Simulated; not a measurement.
All numbers below come from DFT PBE, scalar-relativistic, plane waves, PAW. All cells share a 420 eV cutoff and Γ-centred k meshes spaced at most about 0.3 Å⁻¹ (about 0.25 or finer for metals, 2π included). No spin polarisation.

All energies are static (0 K, no zero-point motion).

Compare these two cells of PtWS3, each relaxed at this level.

A.

Space group Pm-3m (No. 221). a = 4.645 Å, b = 4.645 Å, c = 4.645 Å, α = 90.00°, β = 90.00°, γ = 90.00°
```
atom  site  symmetry       x       y       z
  Pt    1a      m-3m  0.0000  0.0000  0.0000
   W    1b      m-3m  0.5000  0.5000  0.5000
   S    3c    4/mm.m  0.0000  0.5000  0.5000
```

B.

Space group Pm-3m (No. 221). a = 4.578 Å, b = 4.578 Å, c = 4.578 Å, α = 90.00°, β = 90.00°, γ = 90.00°
```json
{"atom": "Pt", "site": "1b", "symmetry": "m-3m", "x": "0.5000", "y": "0.5000", "z": "0.5000"}
{"atom": "W", "site": "1a", "symmetry": "m-3m", "x": "0.0000", "y": "0.0000", "z": "0.0000"}
{"atom": "S", "site": "3c", "symmetry": "4/mm.m", "x": "0.0000", "y": "0.5000", "z": "0.5000"}
```

**Question.** Which arrangement of the elements on these sites is preferred, and by what margin?

**Answer.** A is lower, by 0.70 eV/atom. The two share one framework of sites and differ in which element sits where. A has the cubic perovskite type, space group Pm-3m (No. 221), 20.0 Å³/atom and no gap on its mesh; B has the cubic perovskite type, space group Pm-3m (No. 221), 19.2 Å³/atom and no gap. Counting S atoms around Pt and W (those within 1.25 times the shortest such distance or 1.15 times the sum of covalent radii, 1.27 where that leaves under three; the shortest distance is added where it exceeds 1.18 times the sum of covalent radii), A has Pt 12 from 3.3 Å, W 6 and B has Pt 6, W 12 from 3.2 Å. The lower one is the more open, so pressure narrows the difference. Even the lower one lies +0.64 eV/atom against the reference forms of the elements (uncorrected), so neither is stable at this level. Both come from invented guesses. The lowest form computed isn't among them: it has space group P4mm (No. 99), 19.5 Å³/atom and lies 284 meV/atom below the best shown.

These runs have no spin–orbit coupling, which can matter for Pt and W.
